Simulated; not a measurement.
All-electron LAPW under PBE, scalar-relativistic, energies extrapolated to zero smearing. Slabs are 1×1 cells cut from bulk crystals relaxed on PAW files, with atoms then relaxed, 16 to 20 Å of vacuum, a dipole correction, k spacings of 0.16 to 0.26 Å⁻¹ and smearing of 0.02 to 0.1 eV, without spin–orbit coupling or spin polarisation. The bulk type named needn't be the stable one, and no reconstruction is allowed.

```json
{"slab": "hcp Nb (10-10), 4 layers", "area (Å²)": "15.04", "γ (J/m²)": "?", "Φ (eV)": "4.36", "Δd12 (%)": "-100.3"}
{"slab": "bcc Ca (100), 6 layers", "area (Å²)": "19.23", "γ (J/m²)": "0.46", "Φ (eV)": "2.76", "Δd12 (%)": "1.4"}
{"slab": "hcp Y (0001), 5 layers", "area (Å²)": "11.55", "γ (J/m²)": "1.00", "Φ (eV)": "3.35", "Δd12 (%)": "-2.7"}
{"slab": "hcp Cu (0001), 5 layers", "area (Å²)": "5.67", "γ (J/m²)": "1.29", "Φ (eV)": "4.82", "Δd12 (%)": "?"}
{"slab": "bcc Si (211), 6 layers", "area (Å²)": "11.64", "γ (J/m²)": "0.03", "Φ (eV)": "4.60", "Δd12 (%)": "-8.5"}
{"slab": "fcc Sr (100), 6 layers", "area (Å²)": "18.23", "γ (J/m²)": "0.35", "Φ (eV)": "2.50", "Δd12 (%)": "-2.2"}
{"slab": "bcc Pb (211), 5 layers", "area (Å²)": "19.60", "γ (J/m²)": "0.26", "Φ (eV)": "3.59", "Δd12 (%)": "-16.1"}
```

Problem. Give the missing entry: row "hcp Cu (0001), 5 layers", column "Δd12 (%)".

Solution. -1.1.

Problem. Give the missing entry: row "hcp Nb (10-10), 4 layers", column "γ (J/m²)".

Solution. 1.76.

Time and hardware: 21 timed runs behind this (inputs of 2 to 6 atoms) took 0.75 s to 6.6 min of wall time each (median 51 s), on 1 to 2 threads of various AMD EPYC, Arm Neoverse and Intel Xeon processors. Launch command of the longest: `dft run input.yaml --threads 1 --pin off --max-ram 3584MiB --backend cpu --events-out ev --progress --plain --runs-dir out`. The hosts were shared, and the program was a development build.
